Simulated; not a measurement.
# LuSe (rocksalt): how the settings move a single-point run

How sensitive is a single-point run of LuSe (rocksalt) to its settings? A reference run comes first, then three runs with altered input.

Method: reference: DFT PBE, scalar-relativistic, plane waves, PAW.

**1. The structure to begin with**

Symmetry: Fm-3m, No. 225, cubic system. Conventional cell: a = 5.576 Å, b = 5.576 Å, c = 5.576 Å, α = 90.00°, β = 90.00°, γ = 90.00°. Lu (site symmetry m-3m) is surrounded by 6 Se at 2.79 Å. Around Se (site symmetry m-3m) lie 6 Lu at 2.79 Å.

Coordinates:

```cif
data_structure
_symmetry_space_group_name_H-M 'Fm-3m'
_symmetry_Int_Tables_number 225
_cell_length_a 5.5760
_cell_length_b 5.5760
_cell_length_c 5.5760
_cell_angle_alpha 90.000
_cell_angle_beta 90.000
_cell_angle_gamma 90.000
_cell_volume 173.37
loop_
_atom_site_label
_atom_site_type_symbol
_atom_site_symmetry_multiplicity
_atom_site_Wyckoff_symbol
_atom_site_fract_x
_atom_site_fract_y
_atom_site_fract_z
_atom_site_occupancy
Lu1 Lu 4 b 0.50000 0.00000 0.00000 1
Se1 Se 4 a 0.00000 0.00000 0.00000 1
```

**2. The reference run**

Input file input.yaml:

```yaml
crystal:
  lattice:
    - [0.0, 2.7880013778, 2.7880013778]
    - [2.7880013778, 0.0, 2.7880013778]
    - [2.7880013778, 2.7880013778, 0.0]
  atoms:
    - { symbol: Lu, position: [0.5, 0.5, 0.5] }
    - { symbol: Se, position: [0.0, 0.0, 0.0] }
basis:
  ecutwfc: 420
  ecutrho_ratio: 4
kpoints:
  mp_grid: { grid: [8, 8, 8] }
hamiltonian:
  xc: pbe
scf:
  occupations: { method: gaussian, width: 0.05 }
output:
  forces: true
  stress: true
  eigenvalues: true
```

Launch:

```console
$ dft run input.yaml --threads 4 --pin off --max-ram 6144MiB --backend cpu --events-out ev --progress --plain --runs-dir out
```

Excerpt of the output:

```text
[...]
Basis set: ecut = 420 eV, 869 PW (Γ), exchange–correlation on 54×54×54 points (8 copies of the dense FFT grid, shifted against one another)
[...]
k-points: 29 of 512
[...]
SCF iter   1: F=—  HF=-20204.533258 eV  |F-HF|=—  |Δ(HF+E_count)|=         —  Δρ=8.25e-4  dr2=1.05e-4  ethr=1.77e-3  ⟨swp⟩=5.2  Hψ=3438  notcnv=0
preconditioner: auto → none  [insulator: Δε(μ)=0.151 eV  Ē_g=13.431 eV  σ=0.050 eV  W_gap=0.60  n_scr=14 (ndim 8)  ℏωp=30.4 eV  f_vac=0.000  D(μ)=2.20/eV (n_scr^D=14)  ε∞_Penn≈6.1]
SCF iter   2: F=—  HF=-20204.530893 eV  |F-HF|=—  |Δ(HF+E_count)|=   2.36e-3  Δρ=3.97e-4  dr2=2.53e-5  ethr=2.57e-7  ⟨swp⟩=4.3  Hψ=2597  notcnv=0  defer=6
[...]
SCF iter   5: F=—  HF=-20204.530885 eV  |F-HF|=—  |Δ(HF+E_count)|=   1.91e-6  Δρ=2.49e-5  dr2=1.46e-7  ethr=2.28e-9  ⟨swp⟩=2.6  Hψ=1422  notcnv=0  defer=6
SCF iter   6: F=-20204.530885 eV  HF=-20204.530885 eV  |F-HF|=4.49e-9  |Δ(HF+E_count)|=   1.53e-7  Δρ=9.56e-6  dr2=1.03e-8  ethr=2.44e-10  ⟨swp⟩=8.8  Hψ=4535  notcnv=0
[...]
SCF converged after 6 iterations
Free energy (F): -20204.530885 eV
[...]
E sigma→0 (E₀):  -20204.529511 eV
[...]
Fermi energy:    16.215907 eV
[...]
  P = ⅓ Tr σ = 3.1190 GPa (31.190 kbar)
[...]
```

It took 0.53 s on 4 threads of Intel Xeon Platinum 8488C (Sapphire Rapids), shared host; peak memory 0.42 GiB.

**3. Changed: ecutrho_ratio 9, chi_scale 0.1**

input.yaml, as its differences from that of step 2:

```diff
@@ -10,3 +10,3 @@
   ecutwfc: 420
-  ecutrho_ratio: 4
+  ecutrho_ratio: 9
 kpoints:
@@ -17,2 +17,3 @@
   occupations: { method: gaussian, width: 0.05 }
+  initial_density: { chi_scale: 0.1 }
 output:
@@ -20,2 +21,5 @@
   stress: true
-  eigenvalues: true
+  write_density: true
+  write_potential: true
+  elf: true
+  volumetric_format: npy
```

Launch:

```console
$ dft run input.yaml --threads 4 --pin off --max-ram 6144MiB --backend cpu --events-out ev --progress --plain --runs-dir out
```

The program printed, shortened:

```text
Warning: RAYON_NUM_THREADS=4 ignored (pool sized by the plan → 4); use --threads N
[...]
Pseudopotentials: kind: paw
Pseudopotential: Lu, paw, valence charge 25, recommended cutoff 420 eV (normal), Lu.paw
Pseudopotential: Se, paw, valence charge 16, recommended cutoff 420 eV (normal), Se.paw
Functional definition: PBE
[...]
Crystal: 2 atoms, lattice volume = 43.342 Å³
Basis set: ecut = 420 eV, 869 PW (Γ), exchange–correlation on 80×80×80 points (8 copies of the dense FFT grid, shifted against one another)
Bands: 25, of which v1, the nominal top of the filled ones, is band 21 counted from 1 (20 counted from 0)
Symmetry: 48 space group operations
Space group: Fm-3m (ITA 225), of the structure as read, at distance tolerance 3.5e-5 Å
k-points: 29 of 512
[...]
SCF iter   1: F=—  HF=-20206.764220 eV  |F-HF|=—  |Δ(HF+E_count)|=         —  Δρ=9.34e-2  dr2=6.04e0  ethr=3.10e-3  ⟨swp⟩=5.0  Hψ=3417  notcnv=0
[...]
SCF iter   8: F=-20204.530873 eV  HF=-20204.530873 eV  |F-HF|=9.77e-9  |Δ(HF+E_count)|=   8.38e-7  Δρ=9.92e-6  dr2=1.60e-8  ethr=2.44e-10  ⟨swp⟩=14.2  Hψ=8288  notcnv=0
[...]
SCF converged after 8 iterations
Free energy (F): -20204.530873 eV
[...]
E sigma→0 (E₀):  -20204.529500 eV
Entropy (-TS):   -0.002748 eV (-1.374 meV/atom)
Fermi energy:    16.215905 eV
[...]
--- Forces (eV/Å), atoms counted from 1 ---
  atom   1  Lu     0.00000000    -0.00000000    -0.00000000
  atom   2  Se    -0.00000000     0.00000000     0.00000000
[...]
--- Stress (GPa, compression-positive) ---
        3.118754       0.000000      -0.000000
        0.000000       3.118754       0.000000
       -0.000000       0.000000       3.118754
  P = ⅓ Tr σ = 3.1188 GPa (31.188 kbar)
--- Band table (eV; the first three rows and the last of 29) ---
  k-point 0: bands = ["-41.1044", "-33.1081", "-33.1081", "-33.0949", "-33.0949", "-33.0949", "-11.7901", "-11.7901", "-11.7901", "0.3512", "9.9767", "9.9767", "9.9767", "10.1112", "10.1524", "10.1524", "10.1524", "13.2736", "13.2736", "13.2736", "16.0351", "16.0351", "16.0351", [...]
[...]
```

Wall time 0.78 s (4 threads of Intel Xeon Platinum 8488C (Sapphire Rapids), shared host); peak memory 0.41 GiB.

Changing the numerical grids and start hardly moves the energy: 0.0 meV/atom.

**4. Variant: occupations.method methfessel_paxton, occupations.width 0.005**

input.yaml, as its differences from that of step 2:

```diff
@@ -16,3 +16,3 @@
 scf:
-  occupations: { method: gaussian, width: 0.05 }
+  occupations: { method: methfessel_paxton, width: 0.005 }
 output:
@@ -20,2 +20 @@
   stress: true
-  eigenvalues: true
```

Launch:

```console
$ dft run input.yaml --threads 4 --pin off --max-ram 6144MiB --backend cpu --events-out ev --progress --plain --runs-dir out
```

The program printed, shortened:

```text
Warning: RAYON_NUM_THREADS=4 ignored (pool sized by the plan → 4); use --threads N
[...]
Pseudopotentials: kind: paw
Pseudopotential: Lu, paw, valence charge 25, recommended cutoff 420 eV (normal), Lu.paw
Pseudopotential: Se, paw, valence charge 16, recommended cutoff 420 eV (normal), Se.paw
Functional definition: PBE
[...]
Crystal: 2 atoms, lattice volume = 43.342 Å³
Basis set: ecut = 420 eV, 869 PW (Γ), exchange–correlation on 54×54×54 points (8 copies of the dense FFT grid, shifted against one another)
Bands: 25, of which v1, the nominal top of the filled ones, is band 21 counted from 1 (20 counted from 0)
Symmetry: 48 space group operations
Space group: Fm-3m (ITA 225), of the structure as read, at distance tolerance 3.5e-5 Å
k-points: 29 of 512
[...]
SCF iter   1: F=—  HF=-20204.531360 eV  |F-HF|=—  |Δ(HF+E_count)|=         —  Δρ=8.19e-4  dr2=9.90e-5  ethr=1.77e-3  ⟨swp⟩=5.3  Hψ=3488  notcnv=0
[...]
SCF iter   6: F=-20204.528989 eV  HF=-20204.528989 eV  |F-HF|=5.82e-11  |Δ(HF+E_count)|=   1.60e-7  S|Δr|=    0.00e0  Δρ=9.38e-6  dr2=1.05e-8  ethr=2.44e-10  ⟨swp⟩=6.0  Hψ=3702  notcnv=0
[...]
SCF converged after 6 iterations
Stability not checked: this state was not tested for a lower state beside it, because cold or Methfessel-Paxton smearing, or corrected tetrahedra, fill the levels in a way that the test cannot read (fill_not_monotonic; see scf.lower_state_search)
Free energy (F): -20204.528989 eV
[...]
E sigma→0 (E₀):  -20204.528975 eV
Entropy (-TS):   -0.000058 eV (-0.029 meV/atom)
Fermi energy:    16.205892 eV
[...]
--- Forces (eV/Å), atoms counted from 1 ---
  atom   1  Lu     0.00000000    -0.00000000     0.00000000
  atom   2  Se    -0.00000000     0.00000000     0.00000000
[...]
--- Stress (GPa, compression-positive) ---
        3.115816       0.000000       0.000000
       -0.000000       3.115816      -0.000000
       -0.000000       0.000000       3.115816
  P = ⅓ Tr σ = 3.1158 GPa (31.158 kbar)
```

It took 0.5 s on 4 threads of Intel Xeon Platinum 8488C (Sapphire Rapids), shared host; peak memory 0.42 GiB.

Changing the smearing leaves the energy as it was (+0.3 meV/atom).

**5. Changed: mp_grid.grid [10, 10, 10]**

input.yaml, as its differences from that of step 2:

```diff
@@ -12,3 +12,3 @@
 kpoints:
-  mp_grid: { grid: [8, 8, 8] }
+  mp_grid: { grid: [10, 10, 10] }
 hamiltonian:
@@ -20,2 +20 @@
   stress: true
-  eigenvalues: true
```

Launch:

```console
$ dft run input.yaml --threads 4 --pin off --max-ram 6144MiB --backend cpu --events-out ev --progress --plain --runs-dir out
```

The program printed, shortened:

```text
Warning: RAYON_NUM_THREADS=4 ignored (pool sized by the plan → 4); use --threads N
[...]
Pseudopotentials: kind: paw
Pseudopotential: Lu, paw, valence charge 25, recommended cutoff 420 eV (normal), Lu.paw
Pseudopotential: Se, paw, valence charge 16, recommended cutoff 420 eV (normal), Se.paw
Functional definition: PBE
[...]
Crystal: 2 atoms, lattice volume = 43.342 Å³
Basis set: ecut = 420 eV, 869 PW (Γ), exchange–correlation on 54×54×54 points (8 copies of the dense FFT grid, shifted against one another)
Bands: 25, of which v1, the nominal top of the filled ones, is band 21 counted from 1 (20 counted from 0)
Symmetry: 48 space group operations
Space group: Fm-3m (ITA 225), of the structure as read, at distance tolerance 3.5e-5 Å
k-points: 47 of 1000
[...]
SCF iter   1: F=—  HF=-20204.536099 eV  |F-HF|=—  |Δ(HF+E_count)|=         —  Δρ=1.09e-3  dr2=3.28e-4  ethr=1.77e-3  ⟨swp⟩=5.3  Hψ=5615  notcnv=0
[...]
SCF iter   6: F=-20204.533684 eV  HF=-20204.533684 eV  |F-HF|=5.01e-9  |Δ(HF+E_count)|=   2.76e-7  Δρ=5.17e-6  dr2=5.13e-9  ethr=2.44e-10  ⟨swp⟩=6.2  Hψ=6085  notcnv=0
[...]
SCF converged after 6 iterations
Free energy (F): -20204.533684 eV
[...]
E sigma→0 (E₀):  -20204.533259 eV
Entropy (-TS):   -0.000851 eV (-0.425 meV/atom)
Fermi energy:    16.319008 eV
[...]
--- Forces (eV/Å), atoms counted from 1 ---
  atom   1  Lu     0.00000000     0.00000000    -0.00000000
  atom   2  Se    -0.00000000     0.00000000     0.00000000
[...]
--- Stress (GPa, compression-positive) ---
        2.979680      -0.000000       0.000000
        0.000000       2.979680      -0.000000
        0.000000       0.000000       2.979680
  P = ⅓ Tr σ = 2.9797 GPa (29.797 kbar)
```

It took 0.63 s on 4 threads of Intel Xeon Platinum 8488C (Sapphire Rapids), shared host; peak memory 0.45 GiB.

Changing the k-point mesh moves the energy by -1.4 meV/atom. The energy is not variational in the mesh, so the sign tells nothing.

**6. Comparison**

```csv
run,ending,energy change,pressure (GPa),gap (eV),force (eV/Å),cycles,time
reference,converged,0,3.1,0.00,0.00,6,0.53 s
"1: ecutrho_ratio 9, chi_scale 0.1",converged,0.0 meV/atom,3.1,0.00,0.00,8,0.78 s
"2: occupations.method methfessel_paxton, occupations.width 0.005",converged,+0.3 meV/atom (σ→0),3.1,0.00,0.00,6,0.5 s
"3: mp_grid.grid [10, 10, 10]",converged,-1.4 meV/atom,3.0,0.00,0.00,6,0.63 s
```

Times don't compare one to one where runs were asked for different outputs or read a saved state (see the inputs); cycles may leave out searches for a lower state.

Residual by cycle in the longest SCF loop of each run; runs are numbered as in the table. The quantity is the density residual dr2, in eV.

```csv
cycle,reference,run 1,run 2,run 3
1,1.1e-4,6.04,9.9e-5,3.3e-4
2,2.5e-5,0.752,2.3e-5,5.0e-5
3,9.0e-6,0.0932,8.8e-6,1.7e-5
4,9.4e-7,0.0187,9.4e-7,2.4e-6
5,1.5e-7,0.00102,1.4e-7,1.5e-7
6,1.0e-8,4.2e-5,1.0e-8,5.1e-9
7,-,1.6e-6,-,-
8,-,1.6e-8,-,-
```

The pressure spans 3.0 to 3.1 GPa over the reference and the converged variants.
